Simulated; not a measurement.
## What strain does to Be2C (antifluorite)

Be2C built on the antifluorite prototype, relaxed with r2SCAN in a plane-wave code. It is cubic, Fm-3m (No. 225); conventional cell a = 4.321 Å, 6.72 Å³ an atom. C has 8 Be at 1.87 Å; Be has 4 C at 1.87 Å.

The axes x, y and z are those of this cell:
```xyz
3
Lattice="0.0000 2.1605 2.1605 2.1605 0.0000 2.1605 2.1605 2.1605 0.0000" Properties=species:S:1:pos:R:3 pbc="T T T"
C     0.0000    0.0000    0.0000
Be    1.0802    1.0802    1.0802
Be    3.2407    3.2407    3.2407
```

Unstrained: The PBE gap is indirect, 1.173 eV (Γ to X), below the direct gap of 4.147 eV at Γ. The r2SCAN gap is indirect, 1.531 eV (Γ to X), below the direct gap of 4.648 eV at Γ. With HSE06 the valence top lies at Γ and the conduction bottom at X, 1.912 eV higher; the smallest vertical gap, at Γ, is 5.144 eV. Meshes: PBE 10×10×10, r2SCAN 10×10×10, HSE06 8×8×8. Strains are changes of length per length. After each strain the atoms were relaxed again with r2SCAN in this cell and within any symmetry left, so distortions that break it or need a larger cell weren't tested; points keep the names that they have in the unstrained zone. No spin polarisation and no zero-point or thermal motion.

Changes of the least gap in eV (an overlap counts as a negative gap):
```json
{"strain": "isotropic -1.0 % on every length", "volume change (%)": "-3.0", "space group": "Fm-3m", "PBE": "+0.013", "r2SCAN": "+0.016", "HSE06": "+0.020", "energy rise, r2SCAN (meV/atom)": "4.0"}
{"strain": "epitaxial -0.5 % in the xy plane, free normal strain +0.02 %", "volume change (%)": "-1.0", "space group": "I4/mmm", "PBE": "-0.035", "r2SCAN": "-0.034", "HSE06": "-0.034", "energy rise, r2SCAN (meV/atom)": "0.6"}
{"strain": "uniaxial +2.5 % along z", "volume change (%)": "+2.5", "space group": "I4/mmm", "PBE": "-0.191", "r2SCAN": "-0.199", "HSE06": "-0.202", "energy rise, r2SCAN (meV/atom)": "7.7"}
{"strain": "uniaxial -3.0 % along x", "volume change (%)": "-3.0", "space group": "I4/mmm", "PBE": "-0.437", "r2SCAN": "-0.449", "HSE06": "-0.442", "energy rise, r2SCAN (meV/atom)": "11.9"}
{"strain": "isotropic +4.0 % on every length", "volume change (%)": "+12.5", "space group": "Fm-3m", "PBE": "-0.056", "r2SCAN": "-0.066", "HSE06": "-0.086", "energy rise, r2SCAN (meV/atom)": "56.7"}
```

Isotropic -1.0 % on every length. HSE06: the gap goes from 1.912 to 1.932 eV (+0.020 eV). Stress change with r2SCAN, compression positive: xx +6.57, yy +6.57, zz +6.57 GPa. For HSE06, dE_g/d ln V = -0.7 eV over this step.

Epitaxial -0.5 % in the xy plane, free normal strain +0.02 %. HSE06: the gap goes from 1.912 to 1.878 eV (-0.034 eV); with r2SCAN the top three valence levels at Γ, degenerate before, become 2+1 from the top over 45 meV. Stress change with r2SCAN, compression positive: xx +3.13, yy +3.13, zz -0.01 GPa.

Uniaxial +2.5 % along z, other directions held. HSE06: the gap goes from 1.912 to 1.710 eV (-0.202 eV); with r2SCAN the top three valence levels at Γ, degenerate before, become 2+1 from the top over 218 meV. Stress change with r2SCAN, compression positive: xx -0.05, yy -0.05, zz -14.45 GPa.

Uniaxial -3.0 % along x, other directions held. HSE06: the gap goes from 1.912 to 1.470 eV (-0.442 eV); the X points, equivalent before, split by 446 meV, and the conduction bottom lies at those like (0, 1/2, 1/2); with r2SCAN the top three valence levels at Γ, degenerate before, become 1+2 from the top over 253 meV. Stress change with r2SCAN, compression positive: xx +19.27, yy +0.43, zz +0.43 GPa.

Isotropic +4.0 % on every length. HSE06: the gap goes from 1.912 to 1.826 eV (-0.086 eV). Stress change with r2SCAN, compression positive: xx -19.81, yy -19.81, zz -19.81 GPa. For HSE06, dE_g/d ln V = -0.7 eV over this step.

The meshes of the hybrids are coarse, so their gaps aren't converged to the digits shown.

The splittings at Γ are without spin-orbit coupling, which regroups them where it is of like size.

Wall time of the runs with 3 atoms in the input: PBE single point (6 runs), 0.44 to 0.65 s each; r2SCAN single point (6 runs), 0.8 to 1.2 s each; HSE06 single point (6 runs), 14 to 19 s each. They ran on 4 threads of Arm Neoverse V1. Launch command: `dft run input.yaml --threads 4 --pin off --max-ram 4608MiB --backend cpu --events-out ev --progress --plain --runs-dir out`. This isn't a like-for-like benchmark. The hosts were shared, and the program was a development build.
